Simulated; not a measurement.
Method: DFT PBE, scalar-relativistic, plane waves, PAW. All cells share a 420 eV cutoff and Γ-centred k meshes spaced about 0.3 Å⁻¹ or finer (0.25 for metals, 2π included). No spin polarisation.

Structures of Mg3Te2O, relaxed with PBE:

A.

```cif
data_structure
_symmetry_space_group_name_H-M 'P-62m'
_symmetry_Int_Tables_number 189
_cell_length_a 7.2609
_cell_length_b 7.2609
_cell_length_c 6.3875
_cell_angle_alpha 90.000
_cell_angle_beta 90.000
_cell_angle_gamma 120.000
_cell_volume 291.64
loop_
_atom_site_label
_atom_site_type_symbol
_atom_site_symmetry_multiplicity
_atom_site_Wyckoff_symbol
_atom_site_fract_x
_atom_site_fract_y
_atom_site_fract_z
_atom_site_occupancy
Mg1 Mg 3 f 0.73678 0.00000 0.00000 1
Te1 Te 2 c 0.33333 0.66667 0.00000 1
O1 O 1 a 0.00000 0.00000 0.00000 1
```

B.

```cif
data_structure
_symmetry_space_group_name_H-M 'Cmcm'
_symmetry_Int_Tables_number 63
_cell_length_a 13.2065
_cell_length_b 6.7381
_cell_length_c 6.1685
_cell_angle_alpha 90.000
_cell_angle_beta 90.000
_cell_angle_gamma 90.000
_cell_volume 548.92
loop_
_atom_site_label
_atom_site_type_symbol
_atom_site_symmetry_multiplicity
_atom_site_Wyckoff_symbol
_atom_site_fract_x
_atom_site_fract_y
_atom_site_fract_z
_atom_site_occupancy
Mg1 Mg 8 g 0.63303 0.17440 0.75000 1
Mg2 Mg 4 a 0.00000 0.00000 0.50000 1
Te1 Te 8 g 0.84772 0.74515 0.25000 1
O1 O 4 c 0.00000 0.81060 0.75000 1
```

C.

```cif
data_structure
_symmetry_space_group_name_H-M 'Imm2'
_symmetry_Int_Tables_number 44
_cell_length_a 4.2028
_cell_length_b 13.1138
_cell_length_c 5.3347
_cell_angle_alpha 90.000
_cell_angle_beta 90.000
_cell_angle_gamma 90.000
_cell_volume 294.02
loop_
_atom_site_label
_atom_site_type_symbol
_atom_site_symmetry_multiplicity
_atom_site_Wyckoff_symbol
_atom_site_fract_x
_atom_site_fract_y
_atom_site_fract_z
_atom_site_occupancy
Mg1 Mg 4 d 0.00000 0.13172 0.18030 1
Mg2 Mg 2 b 0.50000 0.00000 0.85282 1
Te1 Te 4 d 0.50000 0.16061 0.50887 1
O1 O 2 a 0.00000 0.00000 0.99883 1
```

With PBE the energies per atom relative to A are: B −301 meV, C −165 meV.

Question: Does r2SCAN, as single points on these cells at 500 eV, keep the order?

Answer: The order stays B < C < A.

```json
{"cell": "A", "group": "P-62m", "coarse PBE screen (meV/atom, to 10)": "0", "PBE, fine mesh (meV/atom)": "0", "r2SCAN at the PBE cell (meV/atom)": "0", "r2SCAN pressure (GPa)": "-0.5", "gap PBE (eV)": "1.54", "gap r2SCAN (eV)": "2.06"}
{"cell": "B", "group": "Cmcm", "coarse PBE screen (meV/atom, to 10)": "-310", "PBE, fine mesh (meV/atom)": "-301", "r2SCAN at the PBE cell (meV/atom)": "-353", "r2SCAN pressure (GPa)": "-1.1", "gap PBE (eV)": "1.67", "gap r2SCAN (eV)": "2.31"}
{"cell": "C", "group": "Imm2", "coarse PBE screen (meV/atom, to 10)": "-170", "PBE, fine mesh (meV/atom)": "-165", "r2SCAN at the PBE cell (meV/atom)": "-202", "r2SCAN pressure (GPa)": "-1.1", "gap PBE (eV)": "0.51", "gap r2SCAN (eV)": "1.04"}
```

Energies count from A, gaps are read on the mesh, and pressure is positive in compression.

No dispersion correction is applied, so the spacing and binding between layers, chains or molecules are poorly described (P-62m), and this can change margins and order among such cells. Spin–orbit coupling, which can matter for Te, is left out. Kohn–Sham gaps at this level usually fall short of measured ones. The missing spin–orbit coupling can work the other way here. With atoms moved at random, B came back. A and C had no clear such test and can be saddle points.

Wall-clock times with 6 to 12 atoms in the input, where recorded: r2SCAN single point (3 runs), 46 s to 2.8 min each; PBE cell relaxation (3 runs), 56 s to 15 min each. They ran on one thread of Arm Neoverse V1. Launch command: `dft run input.yaml --threads 1 --pin off --max-ram 2560MiB --backend cpu --events-out ev --progress --plain --runs-dir out`. The times give a sense of scale, and aren't a controlled comparison. The hosts were shared with other jobs. The program was a development build.
